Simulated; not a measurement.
CdPSe$_{3}$: input and output

Input file of the program:

```yaml
crystal:
  lattice:
    - [3.28558, 5.690789, 0.0]
    - [-3.28558, 5.690789, 0.0]
    - [-3.28558, 1.896926, 6.859038]
  atoms:
    - { symbol: Cd, position: [0.3291, 0.3418, 0.9873] }
    - { symbol: Cd, position: [0.67128, 0.65744, 0.01394] }
    - { symbol: P, position: [0.0567, 0.8866, 0.17] }
    - { symbol: P, position: [0.9424, 0.1152, 0.8271] }
    - { symbol: Se, position: [0.7651, 0.1362, 0.2603] }
    - { symbol: Se, position: [0.0987, 0.5048, 0.2603] }
    - { symbol: Se, position: [0.3965, 0.8384, 0.2603] }
    - { symbol: Se, position: [0.2303, 0.8648, 0.7413] }
    - { symbol: Se, position: [0.9049, 0.489, 0.7413] }
    - { symbol: Se, position: [0.6061, 0.1636, 0.7413] }
  symmetry: { tolerance: 0.0003 }
kpoints:
  mp_grid: { grid: [5, 5, 5], shift: [0, 0, 0] }
  band_path:
    path:
      - [0.0, 0.0, 0.0]
      - [0.0, 0.0, 0.5]
      - [0.28234338, -0.28234338, 0.21765662]
      - [0.28234341, -0.43531337, -0.21765667]
      - [0.49999997, -1.1e-07, -2.2e-07]
      - [0.0, 0.0, 0.0]
      - [0.35882839, -0.35882839, -0.35882839]
      - [0.2823434, -0.35882838, -2.0e-08]
      - [1.1e-07, -0.49999997, 1.4e-07]
      - [0.0, 0.0, 0.0]
    npoints: 6
magnetization:
  spin_polarized: false
scf:
  occupations: { method: fermi_dirac }
  lower_state_search: "off"
  max_iter: 200
hamiltonian:
  pseudopotentials: { kind: paw }
  xc: r2scan
basis:
  ecutwfc: 500
  fft_grid_basis: typed
output:
  forces: true
  stress: true
  eigenvalues: true
  bader: true
  populations: true
  elf: true
  write_potential: true
  volumetric_format: npy
  dos:
    e_range: [-12, 8]
    de: 0.05
    projected: { site_lists: { Cd: [Cd], P: [P], Se: [Se] } }
checkpoint:
  read: saved_state
```

The run starts from an earlier solution of this cell. 

Excerpt of what it printed:

```
Warning: the atoms were moved onto the symmetric positions of the space group found under crystal.symmetry.tolerance 3.0e-4 (fractional; no operation is sought that the atoms, as they stand in a round, miss by more than twice it, and no atom is moved by as much as it), and the run uses the moved positions.
Pseudopotentials: kind: paw
Pseudopotential: Cd, paw, valence charge 20, recommended cutoff 500 eV (meta_gga), Cd.paw
Pseudopotential: P, paw, valence charge 5, recommended cutoff 500 eV (meta_gga), P.paw
Pseudopotential: Se, paw, valence charge 16, recommended cutoff 500 eV (meta_gga), Se.paw
Functional definition: r2SCAN
  exchange = r2scan_x(k0 = k0, k1 = k1, a1 = a1)
  correlation = r2scan_c
Crystal: 10 atoms, lattice volume = 256.494 Å³
Basis set: ecut = 500 eV, 6487 PW (Γ), exchange–correlation on 192×192×240 points (64 copies of the dense FFT grid, shifted against one another)
Bands: 88, of which v1, the nominal top of the filled ones, is band 73 counted from 1 (72 counted from 0)
Symmetry: 3 space group operations
Space group: R3 (ITA 146), of the structure as read, at distance tolerance 1.9e-3 Å
k-points: 23 of 125 (time reversal used)
Initial density: read from a saved state, or passed on in memory by an earlier SCF of this step, an earlier step, the calling program or the single point that the run made first
Functional: x = r2scan, c = r2scan; τ floored in thin density (d = 2e-4 eV/Å³)
Free energy (F): -50927.5198 eV
Harris-Foulkes:  -50927.5198 eV  (|F-HF|=8.83e-9)
Internal energy: -50927.5197 eV  (E = F + TS)
E sigma→0 (E₀):  -50927.5197 eV
Entropy (-TS):    0.0000 eV (-0.007 meV/atom)
Fermi energy:    7.7441 eV
--- Per-component energies (eV) ---
  E_band       = -3526.9257
  E_kinetic    = 1867.4964
  E_local      = -24046.7246  (includes V_loc(G=0)·N_el)
  E_nonlocal   = -3435.5459
  E_hartree    = 11587.0032
  E_xc         = -1044.1132
  E_vxc        = -1258.1607  (∫ρ·V_xc dr)
  E_paw        = -20915.6082  (= ΣΔE_a)
  E_vpaw       = 99.8624  (= ΣTr[D̂ρ^β])
  E_aug_tail   = -0.0012  (compensation charges beyond the density's cutoff)
  E_vtau       = 72.1452  (kinetic-family band-sum trace: ∫τ·v_τ [+ j·A + Jᵃ·Aᵃ] dr)
  E_ewald      = -14928.1262
  E_core_change = -11.8998  (= ΣΔE_core)
  E_smearing   =  0.0000  (= −TS)
--- Forces (eV/Å), atoms counted from 1 ---
  atom   1  Cd     0.0000     0.0000     0.0295
  atom   2  Cd     0.0000     0.0000     0.0212
  atom   3  P      0.0000     0.0000    -0.9621
  atom   4  P      0.0000     0.0000     1.4395
  atom   5  Se    -0.4979     0.0188     0.0179
  atom   6  Se     0.2327    -0.4407     0.0179
  atom   7  Se     0.2653     0.4218     0.0179
  atom   8  Se     1.0126     0.0426    -0.1939
  atom   9  Se    -0.5432     0.8556    -0.1939
  atom  10  Se    -0.4694    -0.8982    -0.1939
--- Stress (GPa, compression-positive) ---
        1.9017       0.0000       0.0000
        0.0000       1.9017       0.0000
        0.0000       0.0000      -0.4990
  P = ⅓ Tr σ = 1.1014 GPa (11.014 kbar)
--- Löwdin populations: 10 sites ---
  site symbol       q [e]
     0     Cd     18.7521
     1     Cd     18.7559
     2      P      4.3823
     3      P      4.3464
     4     Se     16.4719
     5     Se     16.4719
     6     Se     16.4719
     7     Se     16.4696
     8     Se     16.4696
     9     Se     16.4696
  spilling = 0.0064 (of n_electrons = 146.0000)
--- Bader charges: 10 sites ---
  site symbol  charge [e]  shift [e]
     0     Cd      0.8679     0.0003
     1     Cd      0.8682     0.0002
     2      P      0.4434     0.0064
     3      P      0.4940     0.0090
     4     Se     -0.4411     0.0023
     5     Se     -0.4411     0.0023
     6     Se     -0.4411     0.0023
     7     Se     -0.4501     0.0030
     8     Se     -0.4501     0.0030
     9     Se     -0.4501     0.0030
```

Total energies depend on the potentials used, so only differences within one code and one set of settings carry meaning.

Origin: a known structure type with other elements, at an estimated volume, so it need not be a known compound.

Time and hardware: the run behind this (10 atoms in its input) needed 4 min of wall time on one thread (processor not recorded). The program was a development build.
